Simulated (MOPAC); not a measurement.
# PM7 on ZnCdS2: a test of settings

Aim: start from a run with usual settings and see what each changed setting does to the results.

Computed with MOPAC 23.2.5 (PM7, atoms fixed, no spin polarisation, unless a step's input says otherwise).

## 1. The starting structure

The structure is tetragonal, space group P-4m2 (No. 115). Conventional cell: a = 3.957 Å, b = 3.957 Å, c = 5.700 Å, α = 90.00°, β = 90.00°, γ = 90.00°. Zn (site symmetry -4m2) is surrounded by 4 S at 2.35 Å. Around S (site symmetry 2mm) lie 2 Zn at 2.35 Å and 2 Cd at 2.53 Å. Cd (site symmetry -4m2) is surrounded by 4 S at 2.53 Å.

As a file:

```cif
data_structure
_symmetry_space_group_name_H-M 'P 1'
_symmetry_Int_Tables_number 1
_cell_length_a 3.9573
_cell_length_b 3.9573
_cell_length_c 5.7001
_cell_angle_alpha 90.000
_cell_angle_beta 90.000
_cell_angle_gamma 90.000
_cell_volume 89.27
loop_
_atom_site_label
_atom_site_type_symbol
_atom_site_fract_x
_atom_site_fract_y
_atom_site_fract_z
_atom_site_occupancy
Zn1 Zn 0.00000 0.00000 0.00000 1
S1 S 0.00000 0.50000 0.22403 1
Cd1 Cd 0.50000 0.50000 0.50000 1
S2 S 0.50000 0.00000 0.77597 1
```

The structure type (ordered alloy on zincblende lattice) is imposed and need not be the compound's stable one.

## 2. The reference run

The gap of PM6 and PM7 is a difference of Hartree-Fock-like orbital energies, with no screening; it often comes out too large, and it hangs on the parameters.

The input, run.mop:

```
PM7 1SCF GRADIENTS AUX(PRECISION=6) THREADS=1
crystal as a cluster of 3x3x2 conventional cells

Zn 0.000000 1 0.000000 1 0.000000 1
S 0.000000 1 1.978668 1 1.277005 1
Cd 1.978668 1 1.978668 1 2.850063 1
S 1.978668 1 0.000000 1 4.423121 1
Zn 0.000000 1 0.000000 1 5.700126 1
S 0.000000 1 1.978668 1 6.977131 1
Cd 1.978668 1 1.978668 1 8.550189 1
S 1.978668 1 0.000000 1 10.123247 1
Zn 0.000000 1 3.957336 1 0.000000 1
S 0.000000 1 5.936004 1 1.277005 1
Cd 1.978668 1 5.936004 1 2.850063 1
S 1.978668 1 3.957336 1 4.423121 1
Zn 0.000000 1 3.957336 1 5.700126 1
S 0.000000 1 5.936004 1 6.977131 1
Cd 1.978668 1 5.936004 1 8.550189 1
S 1.978668 1 3.957336 1 10.123247 1
Zn 0.000000 1 7.914673 1 0.000000 1
S 0.000000 1 9.893341 1 1.277005 1
Cd 1.978668 1 9.893341 1 2.850063 1
S 1.978668 1 7.914673 1 4.423121 1
Zn 0.000000 1 7.914673 1 5.700126 1
S 0.000000 1 9.893341 1 6.977131 1
Cd 1.978668 1 9.893341 1 8.550189 1
S 1.978668 1 7.914673 1 10.123247 1
Zn 3.957336 1 0.000000 1 0.000000 1
S 3.957336 1 1.978668 1 1.277005 1
Cd 5.936004 1 1.978668 1 2.850063 1
S 5.936004 1 0.000000 1 4.423121 1
Zn 3.957336 1 0.000000 1 5.700126 1
S 3.957336 1 1.978668 1 6.977131 1
Cd 5.936004 1 1.978668 1 8.550189 1
S 5.936004 1 0.000000 1 10.123247 1
Zn 3.957336 1 3.957336 1 0.000000 1
S 3.957336 1 5.936004 1 1.277005 1
Cd 5.936004 1 5.936004 1 2.850063 1
S 5.936004 1 3.957336 1 4.423121 1
Zn 3.957336 1 3.957336 1 5.700126 1
S 3.957336 1 5.936004 1 6.977131 1
Cd 5.936004 1 5.936004 1 8.550189 1
S 5.936004 1 3.957336 1 10.123247 1
Zn 3.957336 1 7.914673 1 0.000000 1
S 3.957336 1 9.893341 1 1.277005 1
Cd 5.936004 1 9.893341 1 2.850063 1
S 5.936004 1 7.914673 1 4.423121 1
Zn 3.957336 1 7.914673 1 5.700126 1
S 3.957336 1 9.893341 1 6.977131 1
Cd 5.936004 1 9.893341 1 8.550189 1
S 5.936004 1 7.914673 1 10.123247 1
Zn 7.914673 1 0.000000 1 0.000000 1
S 7.914673 1 1.978668 1 1.277005 1
Cd 9.893341 1 1.978668 1 2.850063 1
S 9.893341 1 0.000000 1 4.423121 1
Zn 7.914673 1 0.000000 1 5.700126 1
S 7.914673 1 1.978668 1 6.977131 1
Cd 9.893341 1 1.978668 1 8.550189 1
S 9.893341 1 0.000000 1 10.123247 1
Zn 7.914673 1 3.957336 1 0.000000 1
S 7.914673 1 5.936004 1 1.277005 1
Cd 9.893341 1 5.936004 1 2.850063 1
S 9.893341 1 3.957336 1 4.423121 1
Zn 7.914673 1 3.957336 1 5.700126 1
S 7.914673 1 5.936004 1 6.977131 1
Cd 9.893341 1 5.936004 1 8.550189 1
S 9.893341 1 3.957336 1 10.123247 1
Zn 7.914673 1 7.914673 1 0.000000 1
S 7.914673 1 9.893341 1 1.277005 1
Cd 9.893341 1 9.893341 1 2.850063 1
S 9.893341 1 7.914673 1 4.423121 1
Zn 7.914673 1 7.914673 1 5.700126 1
S 7.914673 1 9.893341 1 6.977131 1
Cd 9.893341 1 9.893341 1 8.550189 1
S 9.893341 1 7.914673 1 10.123247 1
Tv 11.872009 1 0.000000 1 0.000000 1
Tv 0.000000 1 11.872009 1 0.000000 1
Tv 0.000000 1 0.000000 1 11.400252 1
```

Started as:

```
$ mopac run.mop
```

Log, cut to the lines that bear on the results:

```text
[...]
           Empirical Formula: Zn18 S36 Cd18  =    72 atoms
[...]
     SCF FIELD WAS ACHIEVED
[...]
                                                       MOPAC v23.2.5 Linux
          FINAL HEAT OF FORMATION =      -1510.60033 KCAL/MOL =   -6320.35178 KJ/MOL
          H.o.F. per unit cell    =        -83.92224 KCAL, for 18 unit cells, unit cell = Zn1 S2 Cd1
          GRADIENT NORM           =         79.75294          =       9.39898 PER ATOM
          IONIZATION POTENTIAL    =          8.280845 EV
          HOMO LUMO ENERGIES (EV) =         -8.281 -2.501
          NO. OF FILLED LEVELS    =        144
          MOLECULAR WEIGHT        =       4354.3800         POINT GROUP:  C1
          VOLUME OF UNIT CELL     =       1606.804 CUBIC ANGSTROMS
          DENSITY                 =          4.500 GRAMS/CC
                              A   =         11.872 ANGSTROMS
                              B   =         11.872 ANGSTROMS
                              C   =         11.400 ANGSTROMS
[...]
                             CARTESIAN COORDINATES
   1   Zn        0.000000000     0.000000000     0.000000000
   2    S        0.000000000     1.978668000     1.277005000
   3   Cd        1.978668000     1.978668000     2.850063000
   4    S        1.978668000     0.000000000     4.423121000
   5   Zn        0.000000000     0.000000000     5.700126000
   6    S        0.000000000     1.978668000     6.977131000
   7   Cd        1.978668000     1.978668000     8.550189000
   8    S        1.978668000     0.000000000    10.123247000
   9   Zn        0.000000000     3.957336000     0.000000000
  10    S        0.000000000     5.936004000     1.277005000
  11   Cd        1.978668000     5.936004000     2.850063000
  12    S        1.978668000     3.957336000     4.423121000
  13   Zn        0.000000000     3.957336000     5.700126000
[...]
              NET ATOMIC CHARGES AND DIPOLE CONTRIBUTIONS
  ATOM NO.   TYPE          CHARGE      No. of ELECS.   s-Pop       p-Pop       d-Pop
    1         Zn           0.868367        1.1316     0.83643     0.29520
    2          S          -0.606501        6.6065     1.80130     4.76555     0.03964
    3         Cd           0.344661        1.6553     0.65027     1.00507
    4          S          -0.606504        6.6065     1.80130     4.76555     0.03965
    5         Zn           0.868368        1.1316     0.83643     0.29520
    6          S          -0.606508        6.6065     1.80130     4.76556     0.03965
    7         Cd           0.344661        1.6553     0.65027     1.00507
    8          S          -0.606504        6.6065     1.80130     4.76556     0.03964
    9         Zn           0.868370        1.1316     0.83643     0.29520
   10          S          -0.606546        6.6065     1.80129     4.76561     0.03964
   11         Cd           0.344678        1.6553     0.65025     1.00507
   12          S          -0.606504        6.6065     1.80130     4.76555     0.03965
[...]
 * JOB ENDED NORMALLY *
[...]
```

Run time: 6.8 s. Hardware: 1 thread of Arm Neoverse V2, shared host; peak memory 0.061 GiB.

Gap 5.78 eV. The 72 atoms of the cluster fold only a few k-points onto the zone centre, so gap and energy may not be converged in the cluster's size.

## 3. Change: CUTOFP = 10

run.mop: that of step 2 with these lines changed.

```diff
@@ -1,2 +1,2 @@
-PM7 1SCF GRADIENTS AUX(PRECISION=6) THREADS=1
+PM7 1SCF CUTOFP=10 GRADIENTS AUX(PRECISION=6) THREADS=1
 crystal as a cluster of 3x3x2 conventional cells
```

Started as:

```
$ mopac run.mop
```

Log, cut to the lines that bear on the results:

```text
[...]
           Empirical Formula: Zn18 S36 Cd18  =    72 atoms
[...]
     SCF FIELD WAS ACHIEVED
[...]
                                                       MOPAC v23.2.5 Linux
          FINAL HEAT OF FORMATION =      -1522.98520 KCAL/MOL =   -6372.17009 KJ/MOL
          H.o.F. per unit cell    =        -84.61029 KCAL, for 18 unit cells, unit cell = Zn1 S2 Cd1
          GRADIENT NORM           =         96.43212          =       11.36463 PER ATOM
          IONIZATION POTENTIAL    =          8.300994 EV
          HOMO LUMO ENERGIES (EV) =         -8.301 -2.486
          NO. OF FILLED LEVELS    =        144
          MOLECULAR WEIGHT        =       4354.3800         POINT GROUP:  C1
          VOLUME OF UNIT CELL     =       1606.804 CUBIC ANGSTROMS
          DENSITY                 =          4.500 GRAMS/CC
                              A   =         11.872 ANGSTROMS
                              B   =         11.872 ANGSTROMS
                              C   =         11.400 ANGSTROMS
[...]
              NET ATOMIC CHARGES AND DIPOLE CONTRIBUTIONS
  ATOM NO.   TYPE          CHARGE      No. of ELECS.   s-Pop       p-Pop       d-Pop
    1         Zn           0.873193        1.1268     0.83383     0.29298
    2          S          -0.611820        6.6118     1.80169     4.77049     0.03964
    3         Cd           0.350468        1.6495     0.64684     1.00269
    4          S          -0.611823        6.6118     1.80169     4.77049     0.03964
    5         Zn           0.873194        1.1268     0.83383     0.29298
    6          S          -0.611826        6.6118     1.80169     4.77049     0.03964
    7         Cd           0.350469        1.6495     0.64684     1.00269
    8          S          -0.611823        6.6118     1.80169     4.77050     0.03964
    9         Zn           0.873197        1.1268     0.83383     0.29298
   10          S          -0.611862        6.6119     1.80168     4.77055     0.03964
   11         Cd           0.350485        1.6495     0.64683     1.00268
   12          S          -0.611822        6.6118     1.80169     4.77049     0.03964
[...]
 * JOB ENDED NORMALLY *
[...]
```

Run time: 3.2 s. Hardware: 1 thread of Arm Neoverse V2, shared host; peak memory 0.058 GiB.

Against the reference run the gap moves by +0.03 eV and the energy by -7.5 meV/atom.

## 4. Change: method = RM1

run.mop: that of step 3 with these lines changed.

```diff
@@ -1,2 +1,2 @@
-PM7 1SCF CUTOFP=10 GRADIENTS AUX(PRECISION=6) THREADS=1
+RM1 1SCF GRADIENTS AUX(PRECISION=6) THREADS=1
 crystal as a cluster of 3x3x2 conventional cells
```

Started as:

```
$ mopac run.mop
```

Log:

```text
[... start of the log left out ...]
    65        Zn          7.9147      7.9147      0.0000
    66         S          7.9147      9.8933      1.2770
    67        Cd          9.8933      9.8933      2.8501
    68         S          9.8933      7.9147      4.4231
    69        Zn          7.9147      7.9147      5.7001
    70         S          7.9147      9.8933      6.9771
    71        Cd          9.8933      9.8933      8.5502
    72         S          9.8933      7.9147     10.1232

  S: (RM1): G.B. ROCHA, R.O. FREIRE, A.M.SIMAS, J.J.P. STEWART, J. COMP. CHEM. 27, 1101 (2006)
 DATA ARE NOT AVAILABLE FOR ELEMENT NO. 30
 DATA ARE NOT AVAILABLE FOR ELEMENT NO. 48

          SOME ELEMENTS HAVE BEEN SPECIFIED FOR WHICH
          NO PARAMETERS ARE AVAILABLE.  CALCULATION STOPPED.

          Parameters for some elements are missing

           Empirical Formula: Zn18 S36 Cd18  =    72 atoms

 ******************************************************************************
 *                                                                            *
 *     Error and normal termination messages reported in this calculation     *
 *                                                                            *
 * Parameters for some elements are missing                                   *
 * JOB ENDED NORMALLY                                                         *
 *                                                                            *
 ******************************************************************************

 TOTAL JOB TIME:             0.01 SECONDS

 == MOPAC DONE ==
```

Run time: 0.04 s. Hardware: 1 thread of Arm Neoverse V2, shared host; peak memory 0.013 GiB.

The program refused the job: «Parameters for some elements are missing».

## 5. Change: CUTOFP = 40

run.mop: that of step 4 with these lines changed.

```diff
@@ -1,2 +1,2 @@
-RM1 1SCF GRADIENTS AUX(PRECISION=6) THREADS=1
+PM7 1SCF CUTOFP=40 GRADIENTS AUX(PRECISION=6) THREADS=1
 crystal as a cluster of 3x3x2 conventional cells
```

Started as:

```
$ mopac run.mop
```

Log, cut to the lines that bear on the results:

```text
[...]
           Empirical Formula: Zn18 S36 Cd18  =    72 atoms
[...]
     SCF FIELD WAS ACHIEVED
[...]
                                                       MOPAC v23.2.5 Linux
          FINAL HEAT OF FORMATION =      -1508.29966 KCAL/MOL =   -6310.72578 KJ/MOL
          H.o.F. per unit cell    =        -83.79443 KCAL, for 18 unit cells, unit cell = Zn1 S2 Cd1
          GRADIENT NORM           =         73.15879          =       8.62185 PER ATOM
          IONIZATION POTENTIAL    =          8.278316 EV
          HOMO LUMO ENERGIES (EV) =         -8.278 -2.502
          NO. OF FILLED LEVELS    =        144
          MOLECULAR WEIGHT        =       4354.3800         POINT GROUP:  C1
          VOLUME OF UNIT CELL     =       1606.804 CUBIC ANGSTROMS
          DENSITY                 =          4.500 GRAMS/CC
                              A   =         11.872 ANGSTROMS
                              B   =         11.872 ANGSTROMS
                              C   =         11.400 ANGSTROMS
[...]
              NET ATOMIC CHARGES AND DIPOLE CONTRIBUTIONS
  ATOM NO.   TYPE          CHARGE      No. of ELECS.   s-Pop       p-Pop       d-Pop
    1         Zn           0.867298        1.1327     0.83701     0.29569
    2          S          -0.605809        6.6058     1.80126     4.76491     0.03965
    3         Cd           0.344347        1.6557     0.65046     1.00520
    4          S          -0.605813        6.6058     1.80125     4.76490     0.03966
    5         Zn           0.867300        1.1327     0.83701     0.29569
    6          S          -0.605816        6.6058     1.80125     4.76491     0.03966
    7         Cd           0.344347        1.6557     0.65046     1.00519
    8          S          -0.605813        6.6058     1.80125     4.76491     0.03965
    9         Zn           0.867302        1.1327     0.83701     0.29569
   10          S          -0.605855        6.6059     1.80124     4.76496     0.03965
   11         Cd           0.344364        1.6556     0.65045     1.00519
   12          S          -0.605812        6.6058     1.80125     4.76491     0.03966
[...]
 * JOB ENDED NORMALLY *
[...]
```

Wall time 8.8 s (1 thread of Arm Neoverse V2, shared host); peak memory 0.065 GiB.

Against the reference run the gap moves by 0.00 eV and the energy by +1.4 meV/atom.

## 6. Change: method = MNDO

run.mop: that of step 5 with these lines changed.

```diff
@@ -1,2 +1,2 @@
-PM7 1SCF CUTOFP=40 GRADIENTS AUX(PRECISION=6) THREADS=1
+MNDO 1SCF GRADIENTS AUX(PRECISION=6) THREADS=1
 crystal as a cluster of 3x3x2 conventional cells
```

Started as:

```
$ mopac run.mop
```

Log:

```text
[... start of the log left out ...]
    65        Zn          7.9147      7.9147      0.0000
    66         S          7.9147      9.8933      1.2770
    67        Cd          9.8933      9.8933      2.8501
    68         S          9.8933      7.9147      4.4231
    69        Zn          7.9147      7.9147      5.7001
    70         S          7.9147      9.8933      6.9771
    71        Cd          9.8933      9.8933      8.5502
    72         S          9.8933      7.9147     10.1232

  S: (MNDO): M.J.S.DEWAR, C.H. REYNOLDS, J. COMP. CHEM. 7, 140-143 (1986)
 Zn: (MNDO): M.J.S. DEWAR, K.M. MERZ, ORGANOMETALLICS, 5, 1494-1496 (1986)
 DATA ARE NOT AVAILABLE FOR ELEMENT NO. 48

          SOME ELEMENTS HAVE BEEN SPECIFIED FOR WHICH
          NO PARAMETERS ARE AVAILABLE.  CALCULATION STOPPED.

          Parameters for some elements are missing

           Empirical Formula: Zn18 S36 Cd18  =    72 atoms

 ******************************************************************************
 *                                                                            *
 *     Error and normal termination messages reported in this calculation     *
 *                                                                            *
 * Parameters for some elements are missing                                   *
 * JOB ENDED NORMALLY                                                         *
 *                                                                            *
 ******************************************************************************

 TOTAL JOB TIME:             0.00 SECONDS

 == MOPAC DONE ==
```

It took 0.04 s on 1 thread of Arm Neoverse V2, shared host; peak memory 0.014 GiB.

The program refused the job: «Parameters for some elements are missing».

## 7. Change: CHARGE = 2

run.mop: that of step 6 with these lines changed.

```diff
@@ -1,2 +1,2 @@
-MNDO 1SCF GRADIENTS AUX(PRECISION=6) THREADS=1
+PM7 1SCF CHARGE=2 GRADIENTS AUX(PRECISION=6) THREADS=1
 crystal as a cluster of 3x3x2 conventional cells
```

Started as:

```
$ mopac run.mop
```

Log:

```text
[... start of the log left out ...]
                              PM7 CALCULATION RESULTS

 *******************************************************************************
 *  PM7        - The PM7 Hamiltonian to be used
 *
 *
 *
 *                 CHARGE ON SYSTEM = +2
 *
 *
 *

          INFINITE SYSTEMS MUST HAVE A ZERO CHARGE ON THE UNIT CELL

          Unit cell has a charge. Correct fault and re-submit
 *
 *  Errors detected in keywords.  Job stopped here to avoid wasting time.
 *
 *******************************************************************************

 ******************************************************************************
 *                                                                            *
 *     Error and normal termination messages reported in this calculation     *
 *                                                                            *
 * Unit cell has a charge. Correct fault and re-submit                        *
 * JOB ENDED NORMALLY                                                         *
 *                                                                            *
 ******************************************************************************

 TOTAL JOB TIME:             0.00 SECONDS

 == MOPAC DONE ==
```

Wall time 0.04 s (1 thread of Arm Neoverse V2, shared host); peak memory 0.014 GiB.

The program refused the job: «Unit cell has a charge. Correct fault and re-submit».

## 8. Change: cluster = 1x1x1

The input, run.mop:

```
PM7 1SCF GRADIENTS AUX(PRECISION=6) THREADS=1
crystal as a cluster of 1x1x1 conventional cells

Zn 0.000000 1 0.000000 1 0.000000 1
S 0.000000 1 1.978668 1 1.277005 1
Cd 1.978668 1 1.978668 1 2.850063 1
S 1.978668 1 0.000000 1 4.423121 1
Tv 3.957336 1 0.000000 1 0.000000 1
Tv 0.000000 1 3.957336 1 0.000000 1
Tv 0.000000 1 0.000000 1 5.700126 1
```

Started as:

```
$ mopac run.mop
```

Log:

```text
[... start of the log left out ...]
     2         S          0.0000      1.9787      1.2770
     3        Cd          1.9787      1.9787      2.8501
     4         S          1.9787      0.0000      4.4231

 General Reference for PM7:
 "Optimization of Parameters for Semiempirical Methods VI: More Modifications to the
 NDDO Approximations and Re-optimization of Parameters", J. J. P. Stewart, J. Mol. Mod., 1:32, 19 (2013)

           Empirical Formula: Zn S2 Cd  =     4 atoms

          Translation vector length 1:    3.957 Angstroms
          Translation vector length 2:    3.957 Angstroms
          Translation vector length 3:    5.700 Angstroms

          Distance between faces 2 and 3 is unreasonably small: 3.957 Angstroms, min: 4.000
          Distance between faces 1 and 3 is unreasonably small: 3.957 Angstroms, min: 4.000

          One or more translation vectors are unreasonably small
          To over-ride this safety check, add keyword 'GEO-OK'

 ******************************************************************************
 *                                                                            *
 *     Error and normal termination messages reported in this calculation     *
 *                                                                            *
 * One or more translation vectors are unreasonably small                     *
 * JOB ENDED NORMALLY                                                         *
 *                                                                            *
 ******************************************************************************

 TOTAL JOB TIME:             0.00 SECONDS

 == MOPAC DONE ==
```

Run time: 0.04 s. Hardware: 1 thread of Arm Neoverse V2, shared host; peak memory 0.013 GiB.

The program refused the job.

## 9. Results

| change | ends | gap (eV) | energy (meV/atom) | pressure (GPa) | time |
| --- | --- | --- | --- | --- | --- |
| none | converged | 5.78 | 0 | – | 6.8 s |
| CUTOFP = 10 | converged | +0.03 | -7.5 | – | 3.2 s |
| method = RM1 | refused | – | – | – | 0.04 s |
| CUTOFP = 40 | converged | 0.00 | +1.4 | – | 8.8 s |
| method = MNDO | refused | – | – | – | 0.04 s |
| CHARGE = 2 | refused | – | – | – | 0.04 s |
| cluster = 1x1x1 | refused | – | – | – | 0.04 s |

The first row holds values, the others changes from it. Keys are the program's: temperature in eV (tblite) or K (CP2K), cutoffs in Ry, CUTOFP in Å. Among the numerical settings, CUTOFP = 10 moves the energy most (-7.5 meV/atom). 4 of the 6 changes gave no result. The changed runs test settings; they are no properties of the crystal.
